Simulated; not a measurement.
# Structure optimisation: manganese, beta-Sn type

Level of theory: DFT, LDA (PW92), plane waves (420 eV) with PAW, scalar-relativistic. The PAW files were generated under PBE, with cores re-solved for the functional.

k-point mesh 14×14×10, Fermi-Dirac smearing 0.1 eV, no spin polarisation. Cell and atoms relax.

Starting structure:

```
CELL_PARAMETERS angstrom
-2.24386 2.24386 1.22515
2.24386 -2.24386 1.22515
2.24386 2.24386 -1.22515
ATOMIC_POSITIONS crystal
Mn 0.00000 0.00000 0.00000
Mn 0.75000 0.25000 0.50000
```

What cell does the relaxation end in?

P6_3/mmc with a = 2.433 Å, c = 3.922 Å (c/a = 1.612); 10.05 Å³ per atom against 12.34 at the start (-18.5 %).

The cell has left the beta-Sn structure type; it ends in P6_3/mmc.

How much energy does the relaxation gain?

812.3 meV per atom.

Path of the relaxation (the plane waves are chosen anew near the end, which can shift the energy a little):

```csv
step,E − E(final) (meV/atom),V (Å³/atom),P (GPa),max force (eV/Å)
0,812.34,12.337,-27.57,0.002
1,672.70,11.189,-9.31,0.003
2,660.44,10.673,2.94,0.003
3,659.43,10.785,-0.01,0.003
4,659.21,10.788,-0.08,0.003
5,635.54,10.767,-0.22,0.005
6,545.80,10.710,-1.30,0.000
7,416.63,10.576,-1.60,0.002
8,282.10,10.320,1.50,0.001
9,178.62,10.081,5.04,0.002
10,150.58,10.263,-4.30,0.009
11,147.48,10.202,-2.63,0.021
12,135.17,10.072,-0.19,0.075
13,107.93,10.046,-2.72,0.066
14,100.82,9.894,0.25,0.004
15,100.73,9.902,0.04,0.003
16,100.72,9.903,-0.02,0.000
17,100.72,9.903,0.00,0.000
18,44.33,9.903,6.65,0.025
19,10.16,9.966,3.11,0.015
20,1.72,10.053,-0.26,0.004
21,0.67,10.042,0.11,0.001
22,0.66,10.045,0.01,0.000
23,0.01,10.045,0.15,0.000
24,0.00,10.050,0.00,0.000
```

The k-point mesh keeps fewer symmetry operations than the starting structure has, so the cell can leave it.

Spin polarisation is off here; a magnetic state may lie lower.

The run behind this (2 atoms in its input) took 3.1 min on 2 threads (processor not recorded). The program was a development build.
